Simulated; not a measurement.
This guess for Ta3AlN4 is about to be relaxed.

```xyz
8
Lattice="3.3573 -4.7480 0.0000 3.3573 4.7480 0.0000 0.0000 0.0000 3.3573" Properties=species:S:1:pos:R:3 pbc="T T T"
Ta    0.0000    0.0000    0.0000
Ta    1.6787    2.3740    1.6787
Ta    1.6787   -2.3740    1.6787
Al    3.3573    0.0000    0.0000
N     3.3573    2.3740    0.0000
N     3.3573   -2.3740    0.0000
N     1.6787    0.0000    1.6787
N     5.0360    0.0000    1.6787
```

Theory: DFT PBE, scalar-relativistic, plane waves, PAW. Cutoff 420 eV, Gaussian smearing, Γ-centred meshes. Cell and atoms relax first on a coarse mesh and then on a finer one. In between, the cell is made exact in the group found at 0.06 Å. In metals the finer mesh still leaves noise of several meV/atom or more. The steps can't lower the symmetry of their start. No spin polarisation in the relaxation; trial moments died out in a coarse test.

A guess keeps its type if space group and coordination stay and the shape of the cell changes little (axis ratios within about 15 %, angles within 6°); the volume may change.

Task: Does this structure survive the relaxation?

Result: It keeps its type. The symmetry stays Cmmm (No. 65). The volume per atom shrinks by 23.4 %, from 13.4 to 10.3 Å³. The shortest distance goes from 2.37 Å (Al–N and Ta–N) to 2.03 Å (Al–N). Counting neighbours within 15 % of an atom's shortest distance, the start has Al 6, N 6, Ta 6 and the end Al 6, N 6, Ta 6.

Energies over the elements count from the elements' standard structures at the same level (N₂ as a molecule), with no fitted energy shifts.

Task: At what energy does it end?

Result: −0.89 eV/atom.

The last run used an 8×8×12 mesh (in the run's order of axes) for its 8-atom cell and Gaussian smearing of 0.10 eV. Spin–orbit coupling, which can matter for Ta, is left out. A structure relaxed within its symmetry needn't be a true minimum. Another cell of Ta3AlN4 relaxed alike, in P-6m2, lies 86 meV/atom lower, so this cell isn't the stable form at this level.

Wall-clock times with 8 atoms in the input, where recorded: PBE single point (3 runs), 6.4 to 37 s each; PBE cell relaxation (3 runs), 64 s to 2.5 min each. They ran on one thread of Arm Neoverse V1. Launch command: `dft run input.yaml --threads 1 --pin off --max-ram 2560MiB --backend cpu --events-out ev --progress --plain --runs-dir out`. Each time covers all that its run computed. The hosts were shared, and the program was a development build.
